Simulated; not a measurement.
# Notes on YbAlGe

```
CELL_PARAMETERS angstrom
0.19509 4.11320 0.07162
3.98124 0.19509 -0.01197
2.10864 2.03168 -6.98197
ATOMIC_POSITIONS crystal
Yb 0.04555 0.98171 0.98338
Yb 0.70094 0.26711 0.50607
Ge 0.41921 0.46331 0.17503
Ge 0.17108 0.70072 0.66194
Al 0.61961 0.60018 0.82713
Al 0.32758 0.82388 0.33662
```

Method: PBE, no spin polarisation; PAW, plane waves to 420 eV, 5×5×3 (shifted by 0.5, 0, 0.5 steps) mesh, methfessel-paxton occupations (width 0.0201 eV), atoms fixed.

Q: Is the cell too large or too small?

A: The pressure is 15.1 GPa (compression positive), so with the atoms held at these fractions the cell would first expand; the forces are large, so a full relaxation may end otherwise. The principal stresses 4.1, 16.7, 24.5 GPa differ, so its shape would change too.

Q: Is there a gap?

A: It is a metal, with about 12 states/eV a cell as the mean within 0.25 eV of the Fermi level, mostly Yb f (81 %).

Q: What is the formation energy?

A: -0.18 eV an atom against the elements' usual phases (free molecules for gases, crystals otherwise, with no correction for O₂ or N₂), so it is bound against them; other compounds may still compete. Relaxing would lower it.

Q: How is the charge shared?

A: Bader charges in e: Yb +1.20, Al +1.03 to +1.34, Ge -2.41 to -2.36. In the mean Yb gives up most and Ge takes most.

Q: Which atom feels the largest force, and which way?

A: The largest is on Ge3: 5.04 eV/Å, components (-4.50, 0.28, 2.25). It makes 173° with the line to a nearest neighbour, Al6 at 2.10 Å, pointing away from it.

Origin: a cell with some sites substituted, so it need not be a known compound. Caveats: no spin polarisation, so a magnetic state may lie lower; the k mesh is coarse if the cell is a metal; atoms or cell far from equilibrium; f levels without a U or exact exchange are poorly placed.

Cost: the run behind this (6 atoms in its input) took 1.7 min of wall time on 2 threads (processor not recorded). The program was a development build.
